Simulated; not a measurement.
The calculation used an electronic-structure code, DFT PBE, scalar-relativistic, plane waves, PAW. All cells share a 420 eV cutoff and Γ-centred k meshes spaced at most about 0.3 Å⁻¹ (about 0.25 or finer for metals, 2π included). No spin polarisation.

These are static total energies at zero pressure.

Two forms of Ga2As were relaxed alike.

A.

```
CELL_PARAMETERS angstrom
-2.44247 2.44247 2.85964
2.44247 -2.44247 2.85964
2.44247 2.44247 -2.85964
ATOMIC_POSITIONS crystal
Ga 0.75000 0.25000 0.50000
Ga 0.25000 0.75000 0.50000
As 0.50000 0.50000 0.00000
```

B.

```
CELL_PARAMETERS angstrom
3.15045 -2.56611 0.00000
3.15045 2.56611 0.00000
-2.48131 0.00000 7.61687
ATOMIC_POSITIONS crystal
Ga 0.70927 0.70927 0.85558
Ga 0.72133 0.72133 0.46394
Ga 0.29073 0.29073 0.14442
Ga 0.27867 0.27867 0.53605
As 0.90299 0.90299 0.20267
As 0.09701 0.09701 0.79734
```

Problem. Which form is favoured at zero pressure, and by what margin per atom?

Solution. B is lower, by 99 meV/atom. A has space group I4/mmm (No. 139), 22.7 Å³/atom and no gap on its mesh; B has space group C2/m (No. 12), 20.5 Å³/atom and no gap. Counting As atoms around Ga (those within 1.25 times the shortest such distance or 1.15 times the sum of covalent radii; a plus sign parts nearer from farther groups; a slash parts the counts of unlike sites), A has Ga 4 and B has Ga 1+1/4. The denser one is the lower, and pressure would at first widen the difference. In A, around Ga lie 4 As at 2.83 Å, 2 Ga at 2.86 Å and 4 Ga at 3.45 Å; As is surrounded by 8 Ga at 2.83 Å. In B, around Ga on its first site lie 4 As at 2.63–2.67 Å; around Ga on its second site lie 2 Ga at 2.63 Å, 1 As at 2.68 Å, 1 As at 2.97 Å and 3 Ga at 3.02–3.16 Å; around As lie 5 Ga at 2.63–2.68 Å and 1 Ga at 2.97 Å. Origin: A, invented; B, invented, then shaken at random and relaxed again.

In I4/mmm an odd number of electrons in the primitive cell allows no gap without spin; a larger cell or a magnetic state could open one. Cells relaxed within their symmetry can be saddle points.
